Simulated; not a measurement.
Polymorphs of HoS₄

Computed with DFT PBE, scalar-relativistic, plane waves, PAW, and for the lanthanide a 4f-in-core norm-conserving potential. Settings: cutoff 690 eV, Γ-centred meshes spaced at most about 0.3 Å⁻¹, and about 0.25 Å⁻¹ or finer for metals (2π included), Gaussian smearing. No spin polarisation.

Formation energies are uncorrected and refer to the elements' standard structures at the same level.

All energies are static (0 K, no zero-point motion). Larger cells and other orderings weren't all tried, so the list isn't exhaustive. For metals, differences of a few meV/atom aren't resolved. Weakly bound directions are ill-defined at this level, which has no dispersion term (P-3m1), and this can change margins and order among such cells. In P6/mmm at 27.1 Å³/atom, P6/mmm at 29.5 Å³/atom, P-3m1, P-43m, Pm-3m and others an odd number of valence electrons (the lanthanide is held trivalent, its 4f shell in the core) allows no gap without spin; another valence of the lanthanide, a larger cell or a magnetic state could open one. The reference form of S is held partly by dispersion forces, which this level lacks.

Invented guesses were relaxed alike, and ends that match in structure were merged. ΔE counts from the first row. Coordination counts S atoms around Ho (those within 1.25 times the shortest such distance or 1.15 times the sum of covalent radii, 1.27 where that leaves under three; a plus sign parts nearer from farther groups). The ends were matched against large subsets of the Crystallography Open Database and the Materials Project, so a missing match doesn't prove that a structure is unreported.

| # | reached from | type and space group | atoms | Å³/atom | coordination | ΔE (meV/atom) | gap on mesh (eV) | in databases |
| --- | --- | --- | --- | --- | --- | --- | --- | --- |
| 1 | random cell | P6/mmm (No. 191) | 5 | 27.1 | Ho 8 | 0 | 0.00 | no match |
| 2 | random cell | P6/mmm (No. 191) | 5 | 29.5 | Ho 8 | 4 | 0.00 | no match |
| 3 | random cell | P-3m1 (No. 164) | 5 | 29.7 | Ho 2+6 | 184 | 0.00 | no match |
| 4 | SnI4 type (P-43m) | P-43m (No. 215) | 5 | 22.6 | Ho 4 | 466 | 0.00 | no match |
| 5 | random cell | Pm-3m (No. 221) | 5 | 28.0 | Ho 6 | 533 | 0.00 | no match |
| 6 | random cell | P6/mmm (No. 191) | 5 | 25.3 | Ho 2+12 | 537 | 0.00 | no match |

The first two are tied within the noise. The first: Space group P6/mmm (No. 191), hexagonal, a = 5.431 Å, c = 5.311 Å. Ho has 8 S at 2.66–2.72 Å; S on a site of symmetry mmm is surrounded by 4 S at 2.72 Å and 2 Ho at 2.72 Å; S on a site of symmetry 6/mmm has 2 Ho at 2.66 Å. Its energy over the elements is −0.28 eV/atom. A negative formation energy is needed for stability but isn't enough: competing phases decide. An observed structure of this formula, if there is one, may be missing.

```
CELL_PARAMETERS angstrom
5.43070 0.00000 0.00000
-2.71535 4.70312 0.00000
0.00000 0.00000 5.31063
ATOMIC_POSITIONS crystal
Ho 0.00000 0.00000 0.50000
S 0.50000 0.00000 0.50000
S 0.00000 0.50000 0.50000
S 0.50000 0.50000 0.50000
S 0.00000 0.00000 0.00000
```

The second: Space group P6/mmm (No. 191), hexagonal, a = 4.833 Å, c = 7.302 Å. Around Ho lie 8 S at 2.69–2.79 Å; S on a site of symmetry -6m2 is surrounded by 3 S at 2.79 Å and 3 Ho at 2.79 Å; S on a site of symmetry 6mm is surrounded by 1 S at 1.93 Å and 1 Ho at 2.69 Å. Counting S atoms around Ho, the first and the second both have Ho 8. The second holds S–S pairs (shortest 1.93 Å); in the first the shortest S–S distance is 2.72 Å. Cells relaxed within their symmetry can be saddle points.

```yaml
crystal:
  lattice:
    - [4.83336, 0.00000, 0.00000]
    - [-2.41668, 4.18581, 0.00000]
    - [0.00000, 0.00000, 7.30214]
  atoms:
    - { symbol: Ho, position: [0.00000, 0.00000, 0.50000] }
    - { symbol: S, position: [0.33333, 0.66667, 0.50000] }
    - { symbol: S, position: [0.66667, 0.33333, 0.50000] }
    - { symbol: S, position: [0.00000, 0.00000, 0.86800] }
    - { symbol: S, position: [0.00000, 0.00000, 0.13200] }
```

Some types were kept out of the candidates beforehand, so the set may lack a known form.

The lanthanide is trivalent by construction, without f bands, f moments or other valences. The reference runs of the other elements, and any phases without the lanthanide, used 420 eV, which shifts energies against them by under 10 meV/atom. The lanthanide's reference is the lowest of its hcp, dhcp and fcc cells.
